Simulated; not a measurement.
# K2CO3 — ³⁹K nuclear quadrupole resonance

Cell: a COD entry whose atoms were relaxed with PBE, the cell held.

Space group C2/c (No. 15); a = 5.6750, b = 9.9200, c = 7.0180 Å, β = 96.80°.

```csv
site,Wyckoff,site symmetry,x,y,z
K1,4e,2,0.5000,0.8346,0.7500
K3,4a,-1,0.0000,0.0000,0.0000
C,4e,2,0.5000,0.8329,0.2500
O7,4e,2,0.5000,0.7019,0.2500
O9,8f,1,0.6830,0.8982,0.2027
```

One atom of each set is listed; the run and its k-mesh use a cell of 12 atoms with edges of 5.71, 5.71, 7.02 Å.

All values are calculated (DFT, r2SCAN, plane waves and PAW, scalar-relativistic, 500 eV cutoff, Γ-centred 5×5×4 k-points, Fermi–Dirac smearing 0.02 eV), not measured.

³⁹K: I = 3/2, Q = 60.30 mb (year-2017 value). Static lattice, zero field.

Q: Predict the zero-field ³⁹K lines of each site.

A: For I = 3/2 there is one line, ν = (|C_Q|/2)(1 + η²/3)^½.

```json
{"site": "K1", "atoms": "2", "V_zz (10²¹ V/m²)": "3.70", "C_Q (MHz)": "5.40", "η": "0.08", "line frequencies (MHz)": "2.70"}
{"site": "K3", "atoms": "2", "V_zz (10²¹ V/m²)": "1.51", "C_Q (MHz)": "2.20", "η": "0.55", "line frequencies (MHz)": "1.15"}
```

Q: And for ⁴¹K (I = 3/2, Q = 73.40 mb) on K1?

A: C_Q scales with Q to 6.57 MHz, with lines at 3.29 MHz.

The largest force is 0.5 eV/Å, so the atoms aren't at the calculated equilibrium and relaxing them would move these values. The database entry as given showed forces above 3 eV/Å or a pressure above 30 GPa, though relaxing it moves no atom far.

Timing: the run behind this (12 atoms in its input) needed 55 s of wall time on one thread of Arm Neoverse V2. Command: `dft run input.yaml --threads 1 --pin off --max-ram 3072MiB --backend cpu --events-out ev --progress --plain --runs-dir out`. The host was shared with other jobs. The program was a development build.
